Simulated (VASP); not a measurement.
# W3C4 in VASP: single point with PBE

Aim: the single point of W3C4 with PBE.

Program: VASP 6.6.1. These are calculated values, not measurements. Logs are shortened: lines on timing, memory, paths and dates and some standing lists are left out, and cuts for length are marked.

### Step 1. The slab as given

The cell holds a slab with vacuum, 7 atoms: a = 2.920 Å, b = 2.920 Å, c = 28.583 Å, α = 90.00°, β = 90.00°, γ = 120.00°.

The cell was built by a generator and needn't be a form met in nature.

### Step 2. Single point, PBE

Input file INCAR:

```
  ALGO = Fast
  DIPOL = 0.5 0.5 0.351
  EDIFF = 1E-6
  ENCUT = 520
  GGA = PE
  IDIPOL = 3
  ISIF = 2
  ISMEAR = 1
  LASPH = True
  LCHARG = False
  LDIPOL = True
  LREAL = False
  LWAVE = False
  NBANDS = 38
  NELM = 100
  PREC = Accurate
  SIGMA = 0.1
```

Input file KPOINTS:

```
k-points
0
Gamma
  15 15 1
```

Input file POSCAR:

```
W3C4
1.0
    1.4602435473      2.5292160153      0.0000000000
   -2.9204870946      0.0000000000      0.0000000000
    0.0000000000      0.0000000000     28.5828597884
C W
4 3
Direct
    0.6666666667      0.3333333333      0.2099160142
    0.6666666667      0.3333333333      0.3013825742
    0.6666666667      0.3333333333      0.3996603842
    0.6666666667      0.3333333333      0.4972140473
    0.0000000000      0.0000000000      0.2482017344
    0.0000000000      0.0000000000      0.3498770085
    0.0000000000      0.0000000000      0.4492800595
```

Potentials or basis: VASP PAW PBE potentials, release 64 (C, W_sv).

Command:

```console
cat potpaw_PBE.64/C/POTCAR potpaw_PBE.64/W_sv/POTCAR > POTCAR
mpirun -np 1 vasp_std > vasp.out
```

OUTCAR:

```text
EDIFF = 1E-6
   ENCUT = 520
   GGA = PE
   ISIF = 2
   ISMEAR = 1
   LASPH = True
   LREAL = False
   NELM = 100
   PREC = Accurate

 ion  position               nearest neighbor table
   1  0.667  0.333  0.210-   5 2.01   5 2.01   5 2.01
   2  0.667  0.333  0.301-   6 2.18   6 2.18   6 2.18   5 2.27   5 2.27   5 2.27
   3  0.667  0.333  0.400-   7 2.20   7 2.20   7 2.20   6 2.21   6 2.21   6 2.21
   4  0.667  0.333  0.497-   7 2.17   7 2.17   7 2.17
   5  0.000  0.000  0.248-   1 2.01   1 2.01   1 2.01   2 2.27   2 2.27   2 2.27   6 2.91
   6  0.000  0.000  0.350-   2 2.18   2 2.18   2 2.18   3 2.21   3 2.21   3 2.21   7 2.84   5 2.91

   7  0.000  0.000  0.449-   4 2.17   4 2.17   4 2.17   3 2.20   3 2.20   3 2.20   6 2.84

  LATTYP: Found a hexagonal cell.
 ALAT       =     2.9204870946
 C/A-ratio  =     9.7870180086

  Lattice vectors:

 A1 = (   1.4602435473,   2.5292160153,   0.0000000000)
 A2 = (  -2.9204870946,   0.0000000000,   0.0000000000)
 A3 = (   0.0000000000,   0.0000000000,  28.5828597884)

Analysis of symmetry for initial positions (statically):
=====================================================================
 Subroutine PRICEL returns:
 Original cell was already a primitive cell.

 Routine SETGRP: Setting up the symmetry group for a
 hexagonal supercell.

 Subroutine GETGRP returns: Found  6 space group operations
 (whereof  6 operations were pure point group operations)
 out of a pool of 24 trial point group operations.

The static configuration has the point symmetry C_3v.

Analysis of symmetry for dynamics (positions and initial velocities):
=====================================================================
 Subroutine PRICEL returns:
 Original cell was already a primitive cell.

 Routine SETGRP: Setting up the symmetry group for a
 hexagonal supercell.

 Subroutine GETGRP returns: Found  6 space group operations
 (whereof  6 operations were pure point group operations)
 out of a pool of 24 trial point group operations.

The dynamic configuration has the point symmetry C_3v.

 Subroutine INISYM returns: Found  6 space group operations
 (whereof  6 operations are pure point group operations),
 and found     1 'primitive' translations

----------------------------------------------------------------------------------------

                                     Primitive cell

  volume of cell :     211.1285

  direct lattice vectors                    reciprocal lattice vectors
     1.460243547  2.529216015  0.000000000     0.000000000  0.395379435  0.000000000
    -2.920487095  0.000000000  0.000000000    -0.342408635  0.197689718  0.000000000
     0.000000000  0.000000000 28.582859788     0.000000000  0.000000000  0.034986002

  length of vectors
     2.920487095  2.920487095 28.582859788     0.395379435  0.395379435  0.034986002

  position of ions in fractional coordinates (direct lattice)
     0.666666667  0.333333333  0.209916014
     0.666666667  0.333333333  0.301382574
     0.666666667  0.333333333  0.399660384
     0.666666667  0.333333333  0.497214047
     0.000000000  0.000000000  0.248201734
     0.000000000  0.000000000  0.349877009
     0.000000000  0.000000000  0.449280059

  ion indices of the primitive-cell ions
   primitive index   ion index
                 1           1
                 2           2
                 3           3
                 4           4
                 5           5
                 6           6
                 7           7

----------------------------------------------------------------------------------------

 KPOINTS: k-points

Automatic generation of k-mesh.
 Grid dimensions read from file:
 generate k-points for:   15   15    1

 Generating k-lattice:

  Cartesian coordinates                     Fractional coordinates (reciprocal lattice)
     0.000000000  0.026358629  0.000000000     0.066666667  0.000000000  0.000000000
    -0.022827242  0.013179315  0.000000000     0.000000000  0.066666667  0.000000000
     0.000000000  0.000000000  0.034986002     0.000000000  0.000000000  1.000000000

  Length of vectors
     0.026358629  0.026358629  0.034986002

  Shift w.r.t. Gamma in fractional coordinates (k-lattice)
     0.000000000  0.000000000  0.000000000

 Subroutine IBZKPT returns following result:
 ===========================================

 Found     27 irreducible k-points:

 Following reciprocal coordinates:
            Coordinates               Weight
  0.000000  0.000000  0.000000      1.000000
  0.066667  0.000000  0.000000      6.000000
  0.133333  0.000000  0.000000      6.000000
  0.200000  0.000000  0.000000      6.000000
  0.266667  0.000000  0.000000      6.000000
  0.333333  0.000000  0.000000      6.000000
[... 16 lines left out ...]
  0.333333  0.200000  0.000000     12.000000
  0.400000  0.200000  0.000000      6.000000
 [... further k-points ...]
   k-points           NKPTS =     27   k-points in BZ     NKDIM =     27   number of bands    NBANDS=     38
   number of dos      NEDOS =    301   number of ions     NIONS =      7
   total plane-waves  NPLWV = 124416
   dimension x,y,z NGX =    24 NGY =   24 NGZ =  216
   dimension x,y,z NGXF=    48 NGYF=   48 NGZF=  432
   ions per type =               4   3
   NGX,Y,Z   is equivalent  to a cutoff of  13.66, 13.66, 12.56 a.u.
   NGXF,Y,Z  is equivalent  to a cutoff of  27.32, 27.32, 25.13 a.u.
 SYSTEM =  unknown system
   PREC   = accura    normal or accurate (medium, high low for compatibility)
   ISTART =      0    job   : 0-new  1-cont  2-samecut
   ICHARG =      2    charge: 1-file 2-atom 10-const
   ISPIN  =      1    spin polarized calculation?
   LNONCOLLINEAR =      F non collinear calculations
   LSORBIT =      F    spin-orbit coupling
   LASPH  =      T    aspherical Exc in radial PAW
   ENCUT  =  520.0 eV  38.22 Ry    6.18 a.u.   5.43  5.43 53.15*2*pi/ulx,y,z
   NELM   =    100;   NELMIN=  2; NELMDL= -5     # of ELM steps
   EDIFF  = 0.1E-05   stopping-criterion for ELM
   LREAL  =      F    real-space projection
   EDIFFG = 0.1E-04   stopping-criterion for IOM
   NSW    =      0    number of steps for IOM
   IBRION =     -1    ionic relax: 0-MD 1-quasi-New 2-CG
   NFREE  =      0    steps in history (QN), initial steepest desc. (CG)
   ISIF   =      2    stress and relaxation
   ISYM   =      2    0-nonsym 1-usesym 2-fastsym
   POTIM  = 0.5000    time-step for ionic-motion
   TEBEG  =    0.0;   TEEND  =   0.0 temperature during run
   PSTRESS=    0.0 pullay stress
   NELECT =      58.0000    total number of electrons
   NUPDOWN=      -1.0000    fix difference up-down
   EMIN   =  10.00;   EMAX   =-10.00  energy-range for DOS
   EFERMI =   0.00;   METHOD = LEGACY
   ISMEAR =     1;   SIGMA  =   0.10  broadening in eV -4-tet -1-fermi 0-gaus
   EFERMI_NEDOS =   21; number of points for ismear=-14 and -15
   IALGO  =     68    algorithm
   IMIX   =      4    mixing-type and parameters
     AMIX     =   0.40;   BMIX     =  1.00
     AMIX_MAG =   1.60;   BMIX_MAG =  1.00
  volume/ion in A,a.u.               =      30.16       203.54
  Fermi-wavevector in a.u.,A,eV,Ry     =   1.064229  2.011102 15.409740  1.132584
  Thomas-Fermi vector in A             =   2.199741
   LORBIT       =      0    0 simple, 1 ext, 2 COOP (PROOUT), +10 PAW based schemes
   GGA     = PE    functional components
   LHFCALC =     F    Hartree Fock is set to
   AEXX    =    0.0000 exact exchange contribution
   IVDW    =     0    specifies the selected vdW correction
   LEPSILON=     F    determine dielectric tensor
   LRPA    =     F    only Hartree local field effects (RPA)
 non-spin polarized calculation
 RMM-DIIS sequential band-by-band and
 Methfessel and Paxton  Order N= 1 SIGMA  =   0.10
  energy-cutoff  :      520.00
  volume of cell :      211.13
 maximum number of plane-waves:      5787
 NGX is ok and might be reduce to    24
   NGX = 11   NGY = 11   NGZ =107

 dipolmoment           0.000000      0.000000      0.007016 electrons x Angstroem

 number of electron      58.0000000 magnetization

 dipolmoment           0.000000      0.000000     -0.003651 electrons x Angstroem

 Free energy of the ion-electron system (eV)
  ---------------------------------------------------
  ext. energy  EPLUGINS =         0.00000000
  ---------------------------------------------------
  free energy    TOTEN  =       -70.53592415 eV

  energy without entropy =      -70.53657189  energy(sigma->0) =      -70.53614007

 E-fermi :  -0.7535     XC(G=0):  -5.1317

 val. band max:       -0.7878144258   @ k =   0.4000   0.1333   0.0000
 cond. band min:      -0.6848569701   @ k =   0.0000   0.0000   0.0000
 fundamental gap:      0.1029574557
 Fermi energy:        -0.7534688616

 k-point     1 :       0.0000    0.0000    0.0000
  band No.  band energies     occupation
      1     -74.6545      2.00000
      2     -74.5867      2.00000
      3     -74.5798      2.00000
      4     -39.1885      2.00000
      5     -38.8894      2.00000
      6     -38.6996      2.00000
[... 30 lines left out ...]
     37       4.0410      0.00000
     38       4.8511      0.00000

 k-point     2 :       0.0667    0.0000    0.0000
  band No.  band energies     occupation
      1     -74.6522      2.00000
      2     -74.5843      2.00000
      3     -74.5774      2.00000
      4     -39.1818      2.00000
      5     -38.8836      2.00000
      6     -38.6949      2.00000
[... 30 lines left out ...]
     37       4.2364      0.00000
     38       4.7742      0.00000
[... 859 lines left out ...]
     37       4.6338      0.00000
     38       4.9198      0.00000

 k-point    24 :       0.4000    0.2000    0.0000
  band No.  band energies     occupation
      1     -74.5959      2.00000
      2     -74.5253      2.00000
      3     -74.5209      2.00000
      4     -39.2993      2.00000
      5     -39.2175      2.00000
      6     -39.1534      2.00000
[... 30 lines left out ...]
     37       4.8974      0.00000
     38       5.0809      0.00000

 [... further k-points ...]

------------------------ aborting loop because EDIFF is reached ----------------------------------------

 vacuum level on the upper side and lower side of the slab       (xc-potential included)        -0.230        -0.145

  FORCE on cell =-STRESS in cart. coord.  units (eV):
  Direction    XX          YY          ZZ          XY          YZ          ZX
  --------------------------------------------------------------------------------------
  -------------------------------------------------------------------------------------
  Total        4.6133555      4.6133555     -3.0283046      0.0000000      0.0000000      0.0000000
  in kB       35.0090733     35.0090733    -22.9806997      0.0000000      0.0000000      0.0000000
  external PRESSURE =      15.6791490 kB  Pullay stress =       0.0000000 kB

 VOLUME and BASIS-vectors are now :
 -----------------------------------------------------------------------------
  energy-cutoff  :      520.00
  volume of cell :      211.13
      direct lattice vectors                 reciprocal lattice vectors
     1.460243547  2.529216015  0.000000000     0.000000000  0.395379435  0.000000000
    -2.920487095  0.000000000  0.000000000    -0.342408635  0.197689718  0.000000000
     0.000000000  0.000000000 28.582859788     0.000000000  0.000000000  0.034986002

 POSITION                                       TOTAL-FORCE (eV/Angst)
 -----------------------------------------------------------------------------------
      0.00000      1.68614      6.00000        -0.000000      0.000000     -0.181876
      0.00000      1.68614      8.61438         0.000000     -0.000000     -0.001195
      0.00000      1.68614     11.42344        -0.000000     -0.000000     -0.739155
      0.00000      1.68614     14.21180        -0.000000     -0.000000     -4.124496
      0.00000      0.00000      7.09432         0.000000     -0.000000      0.050827
      0.00000      0.00000     10.00049        -0.000000     -0.000000     -0.233144
      0.00000      0.00000     12.84171        -0.000000     -0.000000      5.229039
 -----------------------------------------------------------------------------------
    total drift:                               -0.000000     -0.000000      0.000957

  FREE ENERGIE OF THE ION-ELECTRON SYSTEM (eV)
  ---------------------------------------------------
  free  energy   TOTEN  =       -70.5359241546 eV

  energy  without entropy=      -70.5365718949  energy(sigma->0) =      -70.53614007

 vacuum level on the upper side and lower side of the slab         5.328         5.415
```

It took 5.6 min on 1 thread of AMD EPYC 9R14 (Zen 4), shared host; peak memory 0.42 GiB.

What came out:

```
Free energy            : -70.5359 eV
Largest force          : 5.229 eV/Å
Band gap on the k mesh : none (metal or under the smearing width)
```

Forces on the atoms (eV/Å):
```
C    0.000  0.000 -0.182
C    0.000  0.000 -0.001
C    0.000  0.000 -0.739
C    0.000  0.000 -4.124
W    0.000  0.000  0.051
W    0.000  0.000 -0.233
W    0.000  0.000  5.229
```

Spin-orbit coupling is left out, which matters for the levels of W.
